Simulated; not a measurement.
**SrSi: from a trial structure to a relaxed crystal**

Method: DFT PBE, scalar-relativistic, plane waves, PAW. Cutoff 420 eV, Γ-centred k mesh, Gaussian smearing, no spin polarisation in the final step.

SrSi was placed on the caesium chloride structure type (Pm-3m, No. 221), with Sr in place of Cs, Si in place of Cl, at a guessed volume.

```
Sr Si
1.0
     3.82564    0.00000    0.00000
     0.00000    3.82564    0.00000
     0.00000    0.00000    3.82564
Sr Si
1 1
Direct
  0.00000 0.00000 0.00000
  0.50000 0.50000 0.50000
```

Cell and atoms relax at zero pressure; the relaxation can't lower the symmetry of the start.

Energies over the elements count from the elements' standard structures at the same level, with no empirical corrections.

(1) Describe the relaxed structure.

(2) What are its volume, energy, density and gap?

Answers

(1) It keeps Pm-3m (No. 221). The result has the caesium chloride structure. Conventional cell: a = 3.803 Å. Around Sr lie 8 Si at 3.29 Å and 6 Sr at 3.80 Å; Si is coordinated by 8 Sr at 3.29 Å and 6 Si at 3.80 Å.

```
Sr Si
1.0
     3.80291    0.00000    0.00000
     0.00000    3.80291    0.00000
     0.00000    0.00000    3.80291
Sr Si
1 1
Direct
  0.00000 0.00000 0.00000
  0.50000 0.50000 0.50000
```

(2) The volume per atom is 27.50 Å³ and the density is 3.49 g/cm³. The energy over the elements is -0.11 eV/atom and the gap on the 14×14×14 mesh is 0 eV (a metal).

The final run used a 14×14×14 mesh on its 2-atom cell and 0.10 eV smearing. For metals, differences of a few meV/atom aren't resolved. A structure relaxed within its symmetry needn't be a true minimum.

Cost: 2 runs of about 0.31 core-minutes in all, on Arm Neoverse V2 (shared hosts).